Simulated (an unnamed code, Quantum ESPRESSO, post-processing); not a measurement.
# Cl-SiC-Cl chair, 1 layer in a field-effect set-up, part 6 of 7

How rigid are the bands of Cl-SiC-Cl chair, 1 layer under field-effect doping?

Quantum ESPRESSO 7.5; plane-wave DFT, PBE, GBRV ultrasoft pseudopotentials; geometry by the unnamed code with PAW datasets.

So far. Step 14 (Band structure: charge 0.0495 e against a gate): Along this path the valence top lies at Γ and the conduction bottom at Γ.

## 19. Band structure: charge 0.0989 e against a gate

File g3.bands.in:

```
&control
  prefix = 'g3.bands'
  outdir = './out'
  pseudo_dir = './pseudo'
  calculation = 'bands'
  tefield = .true.
  dipfield = .true.
  gate = .true.
/
&system
  ibrav = 0
  nat = 4
  ntyp = 3
  ecutwfc = 40
  ecutrho = 200
  occupations = 'smearing'
  smearing = 'fd'
  degauss = 0.004
  edir = 3
  emaxpos = 0.206593
  eopreg = 0.01
  eamp = 0.0
  zgate = 0.218593
  block = .true.
  block_1 = 0.143216
  block_2 = 0.29397
  block_height = 2.0
  tot_charge = 0.0989
  nbnd = 17
/
&electrons
  conv_thr = 1e-07
  mixing_beta = 0.4
  electron_maxstep = 120
  mixing_mode = 'local-TF'
/
ATOMIC_SPECIES
  Cl  35.4500  cl_pbe_v1.4.uspp.F.UPF
  C   12.0110  c_pbe_v1.2.uspp.F.UPF
  Si  28.0850  si_pbe_v1.uspp.F.UPF
CELL_PARAMETERS angstrom
  3.27585112928460 -0.00000000000000 -0.00000000000000
  -1.63792556464230 2.83697029697641 0.00000000000000
  -0.00000000000000 0.00000000000000 26.53333333330000
ATOMIC_POSITIONS crystal
  Cl  0.666666666667 0.333333333333 0.415211148167
  C   0.666666666667 0.333333333333 0.484395111038
  Si  0.333333333333 0.666666666667 0.505040320801
  Cl  0.333333333333 0.666666666667 0.582162465293
K_POINTS crystal_b
4
  0.0000000000 0.0000000000 0.0000000000 14
  0.5000000000 0.0000000000 0.0000000000 14
  0.3333333333 0.3333333333 0.0000000000 14
  0.0000000000 0.0000000000 0.0000000000 1
```

On the command line:

```console
$ cp -r out/g3.save out/g3.bands.save
$ cp out/g3.xml out/g3.bands.xml
$ OMP_NUM_THREADS=1 mpirun -n 4 pw.x -nk 4 -in g3.bands.in > g3.bands.out
```

What it wrote:

```text
[banner, memory and clock lines left out]
Program PWSCF v.7.5 starts
[citation notice left out]

[...]
Message from routine setup:
[...]
bravais-lattice index     =            0
     lattice parameter (alat)  =       6.1905  a.u.
     unit-cell volume          =    1664.0538 (a.u.)^3
     number of atoms/cell      =            4
     number of atomic types    =            3
     number of electrons       =        21.90
     number of Kohn-Sham states=           17
     kinetic-energy cutoff     =      40.0000  Ry
     charge density cutoff     =     200.0000  Ry
     Exchange-correlation= SLA  PW   PBE  PBE
                           (   1   4   3   4   0   0   0)

[...]
PseudoPot. # 1 for Cl read from file:
     ./pseudo/cl_pbe_v1.4.uspp.F.UPF
     Pseudo is Ultrasoft + core correction, Zval =  7.0
     Generated by new atomic code, or converted to UPF format
     Using radial grid of  909 points,  6 beta functions with:
                l(1) =   0
                l(2) =   0
                l(3) =   1
                l(4) =   1
                l(5) =   2
                l(6) =   2
     Q(r) pseudized with  8 coefficients,  rinner =    1.300   1.300   1.300
                                                       1.300   1.300

     PseudoPot. # 2 for C  read from file:
     ./pseudo/c_pbe_v1.2.uspp.F.UPF
     Pseudo is Ultrasoft + core correction, Zval =  4.0
     Generated by new atomic code, or converted to UPF format
     Using radial grid of  721 points,  4 beta functions with:
                l(1) =   0
                l(2) =   0
                l(3) =   1
                l(4) =   1
     Q(r) pseudized with  8 coefficients,  rinner =    1.100   1.100   1.100

     PseudoPot. # 3 for Si read from file:
     ./pseudo/si_pbe_v1.uspp.F.UPF
     Pseudo is Ultrasoft + core correction, Zval =  4.0
     Generated by new atomic code, or converted to UPF format
     Using radial grid of  899 points,  6 beta functions with:
                l(1) =   0
                l(2) =   0
                l(3) =   1
                l(4) =   1
                l(5) =   2
                l(6) =   2
     Q(r) pseudized with  8 coefficients,  rinner =    0.900   0.900   0.900
                                                       0.900   0.900

     atomic species   valence    mass     pseudopotential
     Cl                7.00    35.45000     Cl( 1.00)
     C                 4.00    12.01100     C ( 1.00)
     Si                4.00    28.08500     Si( 1.00)

      6 Sym. Ops. (no inversion) found

                                    s                        frac. trans.

      isym =  1     identity

 cryst.   s( 1) = (     1          0          0      )
                  (     0          1          0      )
                  (     0          0          1      )

 cart.    s( 1) = (  1.0000000 -0.0000000  0.0000000 )
                  (  0.0000000  1.0000000  0.0000000 )
                  (  0.0000000  0.0000000  1.0000000 )

      isym =  2     120 deg rotation - cryst. axis [0,0,1]

 cryst.   s( 2) = (     0          1          0      )
                  (    -1         -1          0      )
                  (     0          0          1      )

 cart.    s( 2) = ( -0.5000000 -0.8660254  0.0000000 )
                  (  0.8660254 -0.5000000  0.0000000 )
                  (  0.0000000  0.0000000  1.0000000 )

      isym =  3     120 deg rotation - cryst. axis [0,0,-1]

 cryst.   s( 3) = (    -1         -1          0      )
                  (     1          0          0      )
                  (     0          0          1      )

 cart.    s( 3) = ( -0.5000000  0.8660254  0.0000000 )
                  ( -0.8660254 -0.5000000  0.0000000 )
                  (  0.0000000  0.0000000  1.0000000 )

      isym =  4     inv. 180 deg rotation - cart. axis [1,0,0]

 cryst.   s( 4) = (    -1          0          0      )
                  (     1          1          0      )
                  (     0          0          1      )

 cart.    s( 4) = ( -1.0000000  0.0000000  0.0000000 )
                  (  0.0000000  1.0000000  0.0000000 )
                  (  0.0000000  0.0000000  1.0000000 )

      isym =  5     inv. 180 deg rotation - cryst. axis [0,1,0]

 cryst.   s( 5) = (     1          1          0      )
                  (     0         -1          0      )
                  (     0          0          1      )

 cart.    s( 5) = (  0.5000000  0.8660254  0.0000000 )
                  (  0.8660254 -0.5000000  0.0000000 )
                  (  0.0000000  0.0000000  1.0000000 )

      isym =  6     inv. 180 deg rotation - cryst. axis [1,1,0]

 cryst.   s( 6) = (     0         -1          0      )
                  (    -1          0          0      )
                  (     0          0          1      )

 cart.    s( 6) = (  0.5000000 -0.8660254  0.0000000 )
                  ( -0.8660254 -0.5000000  0.0000000 )
                  (  0.0000000  0.0000000  1.0000000 )

[...]
number of k points=    43  Fermi-Dirac smearing, width (Ry)=  0.0040
[...]
Dense  grid:    79365 G-vectors     FFT dimensions: (  27,  27, 225)

     Smooth grid:    56961 G-vectors     FFT dimensions: (  25,  25, 216)

     Adding charged plate to compensate the charge of the system - add_gatefield
     see PRB 89, 245406 (2014), works only for 2D systems perpendicular to z
                                i.e. 3rd lattice vector is (0,0,c)

        prefactor of the potential in [Ha a.u.]:     0.018724
               position of the gate within cell:     0.21859
         ion-gate + gate-gate contribution to the total energy:     8.149279
                         gate-gate contribution:     0.015475

        Adding potential to prevent charge spilling into region of the gate
        Potential is linearly increased and decreased within the first/last eopreg of block_size
        block_size =  0.15075 in units of unit cell length
        block_height =  2.00000 in Ry

     The potential is recalculated from file :
     ./out/g3.bands.save/charge-density

     negative rho (up, down):  3.042E-02 0.000E+00

     Adding external electric field

     Computed dipole along edir(3) :
        Elec. dipole         -1.7733 Ry au,         -4.5073 Debye
        Ion. dipole          -1.7671 Ry au,         -4.4916 Debye
        Dipole                0.8222 Ry au,          2.0899 Debye
        Dipole field          0.0062 Ry au,

        Potential amp.       -0.6164 Ry
        Total length         49.6393 bohr

     Starting wfcs are   16 randomized atomic wfcs +    1 random wfcs

     Band Structure Calculation
     Davidson diagonalization with overlap

     Computing kpt #:     1  of    11 on this pool

     Computing kpt #:     2  of    11 on this pool

     Computing kpt #:     3  of    11 on this pool

     Computing kpt #:     4  of    11 on this pool

     Computing kpt #:     5  of    11 on this pool

     Computing kpt #:     6  of    11 on this pool

     Computing kpt #:     7  of    11 on this pool

     Computing kpt #:     8  of    11 on this pool

     Computing kpt #:     9  of    11 on this pool

     Computing kpt #:    10  of    11 on this pool

     Computing kpt #:    11  of    11 on this pool

     ethr =  4.57E-10,  avg # of iterations = 68.1

     End of band structure calculation

          k = 0.0000 0.0000 0.0000 (  7085 PWs)   bands (ev):

   -20.2920 -19.4147 -15.8290 -10.2352  -7.5726  -6.2083  -6.2083  -4.6417
    -4.6417  -3.2943  -3.2943  -1.0148  -0.0322   1.7769   2.2187   2.2415
     2.2415

          k = 0.0357 0.0206 0.0000 (  7145 PWs)   bands (ev):

   -20.2809 -19.4063 -15.8157 -10.2278  -7.5734  -6.2990  -6.2296  -4.6921
    -4.6509  -3.3538  -3.3060  -0.9512   0.0062   1.7876   2.1886   2.2592
     2.2916

[...]
```

Read from the output:

| Quantity | Value |
| --- | --- |
| valence top, on the run's zero | -3.294 eV |
| conduction bottom, on the run's zero | -1.015 eV |
| gap by band count | 2.280 eV |

Band numbers count within the set of bands kept for display. The electronic bands at the labelled points (eV, zero at the Fermi level; # counts the bands kept):

```tsv
point	#5	#6	#7	#8	#9	#10	#11	#12
Γ	-1.25	-1.25	0.10	0.10	2.38	3.36	5.17	5.61
halfway	-2.82	-1.76	-1.61	-0.32	3.03	3.82	5.53	6.51
M	-3.75	-3.05	-1.95	-0.67	2.40	3.93	5.02	6.95
halfway	-3.71	-2.95	-2.47	-1.37	3.88	4.19	5.32	6.52
K	-3.70	-3.12	-2.38	-2.28	4.20	5.16	5.53	6.96
halfway	-2.92	-2.24	-1.66	-0.74	3.50	4.71	5.30	5.70
Γ	-1.25	-1.25	0.10	0.10	2.38	3.36	5.17	5.61
```

An edge by band count lies at the Fermi level or within reach of the smearing, so that band is partly filled.

Along this path the valence top lies at Γ and the conduction bottom at Γ.

## 20. Induced charge

The planar mean by z:

```tsv
z (Å)	planar mean (e/Å³)
6.5	-3.4e-7
7.0	-1.8e-6
7.5	-9.3e-6
8.0	-4.0e-5
8.5	-1.7e-4
9.0	-7.0e-4
9.5	-0.00248
10.0	-0.00655
10.5	-0.00794
11.0	-0.00302
11.5	-3.7e-4
12.0	0.00128
12.5	4.7e-4
13.0	-0.00254
13.5	5.5e-4
14.0	4.6e-4
14.5	-1.4e-6
15.0	-1.5e-5
15.5	-2.5e-4
16.0	5.5e-5
16.5	6.1e-5
17.0	2.0e-5
17.5	5.4e-6
18.0	1.6e-6
18.5	4.6e-7
```

Table of running integral, electrons below z by z:

z (Å), running integral, electrons below z (e/Å²) and a bar from the least value:
```
        7     0.0000 ##############################
        8     0.0000 ##############################
        9    -0.0003 #############################
       10    -0.0035 ####################
       11    -0.0101 ##
       12    -0.0103 ##
       13    -0.0108 
       14    -0.0106 
       15    -0.0106 #
       16    -0.0107 
       17    -0.0106 
       18    -0.0106 
       19    -0.0106 
       20    -0.0106 
       21    -0.0106 
       22    -0.0106 
       23    -0.0106 
       24    -0.0106 
       25    -0.0106 
       26    -0.0106
```

## 21. Projected density of states

projwfc.x splits the states by atom and orbital; the spilling says how much the atomic basis misses.

File pdos.in:

```
&projwfc
  prefix = 'g3'
  outdir = './out'
  filpdos = 'pdos'
  Emin = -6.392
  Emax = -0.392
  DeltaE = 0.04
  ngauss = 0
  degauss = 0.005
/
```

On the command line:

```console
$ OMP_NUM_THREADS=1 mpirun -n 4 projwfc.x -in pdos.in > pdos.out
```

What it wrote:

```text
[banner, memory and clock lines left out]
Program PROJWFC v.7.5 starts

          URL

     ./out/g3.save/

     IMPORTANT: XC functional enforced from input :
     Exchange-correlation= PBE
                           (   1   4   3   4   0   0   0)
     Any further DFT definition will be discarded
     Please, verify this is what you really want

     Adding charged plate to compensate the charge of the system - add_gatefield
     see PRB 89, 245406 (2014), works only for 2D systems perpendicular to z
                                i.e. 3rd lattice vector is (0,0,c)

        prefactor of the potential in [Ha a.u.]:     0.018724
               position of the gate within cell:     0.21859
         ion-gate + gate-gate contribution to the total energy:     8.149279
                         gate-gate contribution:     0.015475

        Adding potential to prevent charge spilling into region of the gate
        Potential is linearly increased and decreased within the first/last eopreg of block_size
        block_size =  0.15075 in units of unit cell length
        block_height =  2.00000 in Ry

     negative rho (up, down):  3.042E-02 0.000E+00

     Adding external electric field

     Computed dipole along edir(3) :
        Dipole                0.8222 Ry au,          2.0899 Debye
        Dipole field          0.0062 Ry au,

        Potential amp.       -0.6164 Ry
        Total length         49.6393 bohr

     Gaussian broadening (read from input): ngauss,degauss=   0    0.005000

     Calling projwave ....
     one sub-group per band group will be used

     linear algebra parallelized on   4 procs

  Problem Sizes
  natomwfc =           16
  nx       =            8
  nbnd     =           17
  nkstot   =           19
  npwx     =         1842
  nkb      =           62

     Atomic states used for projection
     (read from pseudopotential files):

     state #   1: atom   1 (Cl ), wfc  1 (l=0 m= 1)
     state #   2: atom   1 (Cl ), wfc  2 (l=1 m= 1)
     state #   3: atom   1 (Cl ), wfc  2 (l=1 m= 2)
     state #   4: atom   1 (Cl ), wfc  2 (l=1 m= 3)
     state #   5: atom   2 (C  ), wfc  1 (l=0 m= 1)
     state #   6: atom   2 (C  ), wfc  2 (l=1 m= 1)
     state #   7: atom   2 (C  ), wfc  2 (l=1 m= 2)
     state #   8: atom   2 (C  ), wfc  2 (l=1 m= 3)
     state #   9: atom   3 (Si ), wfc  1 (l=0 m= 1)
     state #  10: atom   3 (Si ), wfc  2 (l=1 m= 1)
     state #  11: atom   3 (Si ), wfc  2 (l=1 m= 2)
     state #  12: atom   3 (Si ), wfc  2 (l=1 m= 3)
     state #  13: atom   4 (Cl ), wfc  1 (l=0 m= 1)
     state #  14: atom   4 (Cl ), wfc  2 (l=1 m= 1)
     state #  15: atom   4 (Cl ), wfc  2 (l=1 m= 2)
     state #  16: atom   4 (Cl ), wfc  2 (l=1 m= 3)

[... projections of each state ...]
Lowdin Charges:

     Atom #   1: total charge =   6.8956, s =  1.8774,
     Atom #   1: total charge =   6.8956, p =  5.0183, pz=  1.1847, px=  1.9168, py=  1.9168,
     Atom #   2: total charge =   4.6892, s =  1.2300,
     Atom #   2: total charge =   4.6892, p =  3.4592, pz=  0.9254, px=  1.2669, py=  1.2669,
     Atom #   3: total charge =   2.9422, s =  0.9581,
     Atom #   3: total charge =   2.9422, p =  1.9841, pz=  0.5739, px=  0.7051, py=  0.7051,
     Atom #   4: total charge =   7.1808, s =  1.8467,
     Atom #   4: total charge =   7.1808, p =  5.3341, pz=  1.5399, px=  1.8971, py=  1.8971,
     Spilling Parameter:   0.0088
```

Read from the output:

| Quantity | Value |
| --- | --- |
| spilling of the projection | 0.0088 |

The density of states has structure finer than the step of the table below, so its rows give means over 0.2 eV, whole bins alone (the curve runs from -3.00 to 3.04 eV). Peaks (eV: height): -2.92: 4.72, -2.52: 3.38, -1.76: 4.03, -1.32: 3.73, -0.64: 2.43, -0.36: 1.86, -0.12: 1.51.

Gaussian width 0.005 Ry. The density of states by energy, zero at the Fermi level; means over each step:

energy (eV), density of states (states/eV a cell) and a bar:
```
     -2.8       2.66 #########################
     -2.6       2.43 #######################
     -2.4       2.52 ########################
     -2.2       2.30 ######################
     -2.0       2.86 ###########################
     -1.8       3.20 ##############################
     -1.6       1.87 ##################
     -1.4       2.37 ######################
     -1.2       1.51 ##############
     -1.0       1.05 ##########
     -0.8       2.02 ###################
     -0.6       2.00 ###################
     -0.4       1.22 ###########
     -0.2       1.20 ###########
      0.0       0.77 #######
      0.2       0.12 #
      0.4       0.00 
      0.6       0.00 
      0.8       0.00 
      1.0       0.00 
      1.2       0.00 
      1.4       0.00 
      1.6       0.00 
      1.8       0.00 
      2.0       0.00 
      2.2       0.01 
      2.4       0.51 #####
      2.6       0.59 ######
      2.8       0.88 ########
```

Projected DOS an atom over height of the atomic layer and energy from the Fermi level. Columns are the atomic layers from the bottom up.

Values in states/eV, 22 rows by 4 columns, each cell a mean:
```
0.22 0.46 0.82 0.10
0.08 0.16 0.32 0.04
0.01 0.10 0.22 0.01
0.00 0.00 0.00 0.00
0.00 0.00 0.00 0.00
0.00 0.00 0.00 0.00
0.00 0.00 0.00 0.00
0.00 0.00 0.00 0.00
0.00 0.00 0.00 0.00
0.00 0.00 0.00 0.00
0.19 0.06 0.01 0.02
0.67 0.20 0.06 0.08
0.81 0.20 0.08 0.12
1.45 0.31 0.15 0.25
0.89 0.17 0.09 0.15
0.97 0.16 0.10 0.65
0.56 0.08 0.07 1.08
1.07 0.15 0.11 1.64
0.64 0.10 0.06 1.88
1.00 0.14 0.08 1.06
1.16 0.15 0.10 0.97
1.60 0.43 0.17 1.34
```
Columns: height of the atomic layer (Å) from 11.0 to 15.4 (not evenly spaced); rows upwards: energy from the Fermi level (eV) from -3.00 to 3.04.

The atomic orbitals miss 0.9 % of the occupied states; for empty states the projections can miss much more.

On so few k points the sharp peaks and dips of the DOS are largely sampling.

(Part 6 of 7 ends here.)

[Logs are printed without paths, hosts, clocks, repeated set-up lines and the standing remarks that a program may print on its own settings, such as how far it seeks lower states.]

[Hosts, paths, dates, database ids (printed as entryN), source tags and the programs' standing remarks are cut or masked in the printed files.]

[Maps of the electrostatic potential energy from the unnamed code leave out the sawtooth potential of an applied field or a dipole correction, so their vacuum need not be flat; planar profiles and work functions include it.]
